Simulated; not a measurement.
Structure: BP (wurtzite), at its r2SCAN minimum. Space group P6_3mc (No. 186), hexagonal; conventional cell a = 3.191 Å, c = 5.295 Å, 11.67 Å³ an atom. B has 4 P at 1.96–1.98 Å; P has 4 B at 1.96–1.98 Å.

```
CELL_PARAMETERS angstrom
3.19081 0.00000 0.00000
-1.59541 2.76333 0.00000
0.00000 0.00000 5.29537
ATOMIC_POSITIONS crystal
B 0.33333 0.66667 0.00043
B 0.66667 0.33333 0.50043
P 0.33333 0.66667 0.37457
P 0.66667 0.33333 0.87457
```

4 runs of the program on this cell differ in the functional (and in the settings that go with it). Levels are in eV from each run's valence top; v1 is the last filled band, c1 the first empty one.

Run A, mean stress -1.5 GPa (compression positive):
```tsv
point	v5	v3	v1	c1	c2	c3
Γ	-2.34	-0.45	0.00	4.33	4.33	4.80
M	-8.14	-4.82	-2.30	2.61	5.37	6.18
K	-8.30	-5.54	-5.32	2.39	9.38	9.38
```

Run B, mean stress 0.0 GPa (compression positive):
```tsv
point	v5	v3	v1	c1	c2	c3
Γ	-2.25	-0.47	0.00	2.90	2.90	3.38
M	-7.70	-4.61	-2.21	1.37	4.02	4.72
K	-7.88	-5.28	-5.06	1.19	7.84	7.84
```

Run C, mean stress -0.7 GPa (compression positive):
```tsv
point	v5	v3	v1	c1	c2	c3
Γ	-2.33	-0.47	0.00	3.48	3.48	3.97
M	-7.99	-4.77	-2.28	1.89	4.61	5.35
K	-8.17	-5.46	-5.23	1.69	8.56	8.56
```

Run D, mean stress -5.1 GPa (compression positive):
```tsv
point	v5	v3	v1	c1	c2	c3
Γ	-2.10	-0.44	0.00	2.72	2.72	3.16
M	-7.21	-4.33	-2.06	1.12	3.69	4.43
K	-7.29	-5.01	-4.80	0.92	7.25	7.25
```

**Question.** Match the runs to LDA, r2SCAN, r2SCANh, PBE0.

**Answer.** A is PBE0, B is r2SCAN, C is r2SCANh, D is LDA. In order of the gap: LDA 0.92, r2SCAN 1.19, r2SCANh 1.69, PBE0 2.39 eV. The stress vanishes for r2SCAN, which relaxed the cell.

Values at 0 K without nuclear motion; spin polarisation is off, and the phase may be a hypothetical one.

The program warns that its thresholds are loose for a hybrid's stress.

The meshes of the hybrids are coarse, so their gaps aren't converged to the digits shown.

Wall-clock times with 4 atoms in the input: LDA single point, 1.8 s; PBE band structure, 2.4 s; r2SCAN single point, 3.4 s; PBE relaxation, 7.2 s; r2SCAN relaxation, 8 s; PBE0 single point, 26 s; r2SCANh single point, 30 s. They ran on 2 threads (processor not recorded). Launch command: `dft run input.yaml --threads 2 --pin off --max-ram 2211MiB --backend cpu --events-out ev --progress --plain --runs-dir out`. Each time covers all that its run computed. The program was a development build.
